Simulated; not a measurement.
**TiB: how the settings move a relaxation**

Aim: see which settings change the result for TiB, by how much, and at what cost.

Computed with an electronic-structure code (reference: DFT, PBEsol, all-electron LAPW, scalar-relativistic, unless a step's input says otherwise).

## (1) Starting point

The structure is cubic, space group F-43m (No. 216). The conventional cell has a = 4.907 Å, b = 4.907 Å, c = 4.907 Å, α = 90.00°, β = 90.00°, γ = 90.00°. Ti (site symmetry -43m) is surrounded by 4 B at 2.12 Å. Around B (site symmetry -43m) lie 4 Ti at 2.12 Å.

Structure file:

```cif
data_structure
_symmetry_space_group_name_H-M 'P 1'
_symmetry_Int_Tables_number 1
_cell_length_a 3.4697
_cell_length_b 3.4697
_cell_length_c 3.4697
_cell_angle_alpha 60.000
_cell_angle_beta 60.000
_cell_angle_gamma 60.000
_cell_volume 29.54
loop_
_atom_site_label
_atom_site_type_symbol
_atom_site_fract_x
_atom_site_fract_y
_atom_site_fract_z
_atom_site_occupancy
Ti1 Ti 0.25000 0.25000 0.25000 1
B1 B 0.00000 0.00000 0.00000 1
```

## (2) The reference run

File input.yaml:

```yaml
crystal:
  lattice:
    - [0.0, 2.4534163122, 2.4534163122]
    - [2.4534163122, 0.0, 2.4534163122]
    - [2.4534163122, 2.4534163122, 0.0]
  atoms:
    - { symbol: Ti, position: [0.25, 0.25, 0.25] }
    - { symbol: B, position: [0.0, 0.0, 0.0] }
kpoints:
  mp_grid: { grid: [17, 17, 17] }
scf:
  occupations: { method: fermi_dirac, width: 0.05 }
hamiltonian:
  xc: pbesol
  pseudopotentials: { kind: all_electron, lapw: { basis_error: 0.0005 } }
output:
  forces: true
  stress: true
  eigenvalues: true
relax:
  f_tol: 0.005
  max_steps: 12
  cell: {}
```

Launch:

```
> dft run input.yaml --threads 1 --pin off --max-ram 2048MiB --backend cpu --events-out ev --progress --plain --runs-dir out
```

Excerpt of the output:

```text
[...]
Basis set: ecut = 338.74309265131313 eV, 411 PW (Γ), exchange–correlation at level 2
[...]
k-points: 165 of 4913 (time reversal used)
[...]
SCF iter   1: F=—  HF=-23880.298558 eV  |F-HF|=—  |Δ(HF+E_count)|=         —  Δρ=9.49e-2  dr2=4.09e0  ethr=1.78e-2  ⟨swp⟩=2.0  Hψ=17225  notcnv=0
preconditioner: auto → Kerker (q_TF=auto, 2.617 Å⁻¹)  [metal: Δε(μ)=0.003 eV  Ē_g=6.426 eV  σ=0.050 eV  W_gap=0.01  n_scr=14 (ndim 8)  ℏωp=18.1 eV  f_vac=0.000  D(μ)=2.09/eV (n_scr^D=14)]
[...]
SCF iter   2: F=—  HF=-23879.273748 eV  |F-HF|=—  |Δ(HF+E_count)|=    1.02e0  Δρ=2.91e-2  dr2=3.05e-1  ethr=1.33e-3  ⟨swp⟩=2.0  Hψ=13555  notcnv=0
[...]
relax step   1: F+E_penalty+E_count = -23878.98267476 eV  Δ(F+E_penalty+E_count) = +0.000e0 eV  max|allowed force component| = 4.811e-16 eV/Å  Δτ_max = 0.0000 Å  P = -0.001 GPa  Ω = 29.535 Å³  (9 SCF iters, accepted)
[...]
SCF iter   1: F=—  HF=-23878.982675 eV  |F-HF|=—  |Δ(HF+E_count)|=         —  Δρ=3.58e-6  dr2=5.12e-9  ethr=2.23e-11  ⟨swp⟩=5.3  Hψ=13541  notcnv=0
[...]
SCF iter   2: F=-23878.982675 eV  HF=-23878.982675 eV  |F-HF|=3.58e-9  |Δ(HF+E_count)|=   4.02e-8  Δρ=2.38e-6  dr2=1.67e-9  ethr=2.23e-11  ⟨swp⟩=3.0  Hψ=7781  notcnv=0
[...]
relax step   2: F+E_penalty+E_count = -23878.98267476 eV  Δ(F+E_penalty+E_count) = -4.919e-9 eV  max|allowed force component| = 4.996e-16 eV/Å  Δτ_max = 0.0000 Å  P = -0.000 GPa  Ω = 29.535 Å³  stress off target by 1.74e-4 GPa  SCF on the basis re-selected at 
[...]
SCF converged after 2 iterations
Free energy (F): -23878.982675 eV
[...]
E sigma→0 (E₀):  -23878.976155 eV
[...]
Fermi energy:    8.816720 eV
[...]
  P = ⅓ Tr σ = -0.0002 GPa (-0.002 kbar)
[...]
--- Relaxed structure (1 steps of the walk, 1 accepted, 1 SCFs on fresh bases) ---
[...]
```

Run time: 64 s. Hardware: 1 thread of Arm Neoverse V1, shared host; peak memory 0.47 GiB.

## (3) Variant: xc pbe, hubbard.sites [{species: Ti, l: d, u_eff: 1.0}], hubbard.double_counting fll

input.yaml: that of step 2 with these lines changed.

```diff
@@ -13,4 +13,5 @@
 hamiltonian:
-  xc: pbesol
+  xc: pbe
   pseudopotentials: { kind: all_electron, lapw: { basis_error: 0.0005 } }
+  hubbard: { sites: [{ species: Ti, l: d, u_eff: 1.0 }], double_counting: fll }
 output:
```

Launch:

```
> dft run input.yaml --threads 1 --pin off --max-ram 2048MiB --backend cpu --events-out ev --progress --plain --runs-dir out
```

Standard output, cut to the lines that bear on the results:

```text
[...]
Ti: projections on atomic orbitals take those of the free atom 1s2 2s2 2p6 3s2 3p6 3d2 4s2, of charge +0.00 (hamiltonian.pseudopotentials.projection_atoms)
B: projections on atomic orbitals take those of the free atom 1s2 2s2 2p1, of charge +0.00 (hamiltonian.pseudopotentials.projection_atoms)
LAPW: plane waves up to 9.427 Å⁻¹, error target 5.0e-4 eV per atom; small_component_spin mean_spin; B in spheres of 0.862 Å, 5 of its electrons in bands, Dirac shells []; Ti in spheres of 1.199 Å, 18 of its electrons in bands, Dirac shells []
[...]
Pseudopotentials: kind: all_electron
Pseudopotential: Ti, LAPW, valence charge 18, Koelling and Harmon's equation, gaussian nucleus
Pseudopotential: B, LAPW, valence charge 5, Koelling and Harmon's equation, gaussian nucleus
Functional definition: PBE
[...]
Crystal: 2 atoms, lattice volume = 29.535 Å³
Basis set: ecut = 338.57827615758686 eV, 411 PW (Γ), exchange–correlation at level 2
Bands: 16, of which v1, the nominal top of the filled ones, is band 12 counted from 1 (11 counted from 0)
Symmetry: 24 space group operations
Space group: F-43m (ITA 216), of the structure as read, at distance tolerance 3.1e-5 Å
k-points: 165 of 4913 (time reversal used)
[...]
SCF iter   1: F=—  HF=-23908.614124 eV  |F-HF|=—  |Δ(HF+E_count)|=         —  Δρ=1.03e-1  dr2=4.84e0  ethr=2.10e-2  ⟨swp⟩=2.0  Hψ=17174  notcnv=0
[...]
SCF converged after 2 iterations
Free energy (F): -23907.140234 eV
[...]
E sigma→0 (E₀):  -23907.132982 eV
Entropy (-TS):   -0.014503 eV (-7.252 meV/atom)
Fermi energy:    8.515254 eV
[...]
--- Forces (eV/Å), atoms counted from 1 ---
  atom   1  Ti    -0.00000000     0.00000000     0.00000000
  atom   2  B      0.00000000    -0.00000000    -0.00000000
[...]
--- Stress (GPa, compression-positive) ---
        0.001399       0.000000       0.000000
        0.000000       0.001399       0.000000
        0.000000       0.000000       0.001399
  P = ⅓ Tr σ = 0.0014 GPa (0.014 kbar)
--- Band table (eV; the first three rows and the last of 165) ---
  k-point 0: bands = ["-429.5276", "-429.5276", "-429.5276", "-163.2228", "-47.8494", "-24.0682", "-24.0682", "-24.0682", "0.7625", "7.5410", "7.5410", "7.5410", "10.8237", "10.8237", "16.5006", "16.7924"]
[...]
Occupation matrices written to <dir>
--- Relaxed structure (4 steps of the walk, 4 accepted, 1 SCFs on fresh bases) ---
  F+E_penalty+E_count = -23907.14023392 eV   max|allowed force component| = 5.181e-16 eV/Å   (the final SCF, on the basis selected at the relaxed cell)
  cell:  # Å, volume = 30.7747 Å³
    - [5.9106315581588854e-33, 2.4872614350010958, 2.4872614350010958]
    - [2.4872614350010958, -3.1846075205597437e-34, 2.4872614350010958]
    - [2.4872614350010958, 2.4872614350010958, 6.127184869556948e-33]
  atoms:
    - { symbol: Ti, position: [0.25, 0.25, 0.25] }
    - { symbol: B, position: [9.199209862410031e-35, -1.6480895535722174e-33, 4.771323515303343e-34] }
```

Wall time 3 min (1 thread of Arm Neoverse V1, shared host); peak memory 0.53 GiB.

A change of functional puts the total energy on another scale; the final volume goes from 29.54 to 30.77 Å³. The Hubbard U changed too. Cost: 25 SCF cycles against 11, 3 min against 64 s.

## (4) Comparison

| run | ending | energy change | pressure (GPa) | gap (eV) | force (eV/Å) | cycles | time |
| --- | --- | --- | --- | --- | --- | --- | --- |
| reference | converged | - | 0.0 | 0.00 | 0.00 | 11 | 64 s |
| 1: xc pbe, hubbard.sites [{species: Ti, l: d, u_eff: 1.0}], hubbard.double_counting fll | converged | not comparable | 0.0 | 0.00 | 0.00 | 25 | 3 min |

**Reading.** Total energies don't compare across a change of functional; the final volume goes from 29.54 to 30.77 Å³. The Hubbard U changed too. Cost: 25 SCF cycles against 11, 3 min against 64 s. A changed U is a change of model: its shifts are not errors of convergence. The reference leaves spin out although Ti can carry a moment, so its state need not be the lowest.
